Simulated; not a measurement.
A crystal relaxed with r2SCAN in a plane-wave code has space group P-4m2 (No. 115) and a = 4.365 Å, c = 12.310 Å.

```
atom  site       x       y       z
  Al    2e  0.0000  0.0000  0.7491
  Sb    2g  0.0000  0.5000  0.8745
  Al    1b  0.5000  0.5000  0.0000
  Sb    2g  0.0000  0.5000  0.3760
  Xx    1c  0.5000  0.5000  0.5000
```

With r2SCAN the valence top lies at Γ and the conduction bottom at X, 1.15 eV higher; the smallest vertical gap, at Γ, is 1.23 eV. With HSE06 the valence top lies at Γ and the conduction bottom at X, 1.45 eV higher; the smallest vertical gap, at Γ, is 1.54 eV. The PBE gap is indirect, 0.83 eV (Γ to X), below the direct gap of 0.87 eV at Γ. Meshes: r2SCAN 6×6×2, HSE06 4×4×2, PBE 6×6×2.

**Question.** Which element is Xx?
A. B
B. In
C. Tl
D. Ga

**Answer.** D. Xx is Ga: Al3GaSb4, ordered on the zincblende lattice (P-4m2) with 8 atoms a cell. Al is surrounded by 4 Sb at 2.67 Å; Sb is surrounded by 4 Al at 2.67 Å; Sb is surrounded by 2 Ga at 2.66 Å and 2 Al at 2.67 Å; Ga is surrounded by 4 Sb at 2.66 Å.

Simulation only: spin-unpolarised, and no claim that this is the phase found in nature.

Spin-orbit coupling is left out, which matters wherever the heavy atoms make up the band edges.

The meshes of the hybrids are coarse, so their gaps aren't converged to the digits shown.

Time and hardware: 6 timed runs behind this (inputs of 8 atoms) took 11 s to 1.9 min of wall time each (median 28 s), on 4 threads of Arm Neoverse V2. Among them: r2SCAN single point, 11 s; PBE band structure, 14 s; PBE relaxation, 16 s; r2SCAN relaxation, 40 s; HSE06 single point, 1.8 min. Each time covers all that its run computed. The hosts were shared with other jobs. The program was a development build.
